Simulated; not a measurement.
## Which arrangement of a defect in cubic perovskite KNbO3 is lowest?

Calculated with an electronic-structure code (density functional theory, PAW, plane waves); no spin–orbit coupling unless a column names it. Supercell Ga2K6Nb8O24, charge 0, a = 7.973 Å, b = 7.973 Å, c = 7.973 Å, α = 90.00°, β = 90.00°, γ = 90.00°, the single k point (¼, ¼, ¼). All starts hold the same atoms, so total energies compare directly. Each was relaxed with PBEsol in a fixed cell; other functionals are single points on PBEsol atoms.

Starts (places in fractions of the cell):
- start 1: Ga started on a K site and Ga started on a K site, 6.90 Å apart at the start at (0.500, 0.500, 0.500; 0.000, 0.000, 0.000)
- start 2: Ga started on a K site and Ga started on a K site, 5.64 Å apart at the start at (0.500, 0.500, 0.500; 0.000, 0.000, 0.500)
- start 3: Ga started on a K site and Ga started on a K site, 3.99 Å apart at the start at (0.500, 0.500, 0.500; 0.000, 0.500, 0.500)

Task: Which start is likely to end lowest, and by about how much?

Result: PBEsol: start 2, by 0.00 eV over the next; r²SCAN: start 1, by 0.01 eV over the next; HSE06: start 1, by 0.00 eV over the next.

| start | PBEsol energy above the lowest (eV) | r²SCAN energy above the lowest (eV) | HSE06 energy above the lowest (eV) | moment (μB, PBEsol) | nearest atoms at the end (Å) |
| --- | --- | --- | --- | --- | --- |
| start 1 | 0.00 | 0.00 | 0.00 | 0 (no spin) | O 2.47, O 2.48, O 2.48, O 2.86 |
| start 2 | 0.00 | 0.01 | 0.00 | 0 (no spin) | O 2.43, O 2.56, O 2.56, O 2.79 |
| start 3 | 0.04 | 0.06 | 0.04 | 0 (no spin) | O 2.52, O 2.52, O 2.60, O 2.79 |

The functionals order the lowest ends differently, within small differences. The two lowest structures lie within 0.01 eV by HSE06, inside the errors of such a cell.

Nearest atoms count from the first placed atom, else from the first vacant site. Each end is a point of small forces, not tested as a minimum, and a lower structure may exist that no start reached. The ideal cubic host may itself distort, and open points of one kind can be equal by symmetry.

Wall time of the runs with 40 atoms in the input: r2SCAN single point (3 runs), 12 to 16 s each; PBEsol relaxation (3 runs), 31 to 69 s each; HSE06 single point (3 runs), 66 to 92 s each. They ran on 8 threads of Arm Neoverse V1 or Intel Xeon Platinum 8259CL. Launch command: `dft run in.yaml --threads 8 --pin off --max-ram 13300MiB --runs-dir r --events-out ev --progress --plain`. The times give a sense of scale, and aren't a controlled comparison. The machines were shared, so the times are rough. The program was a development build.
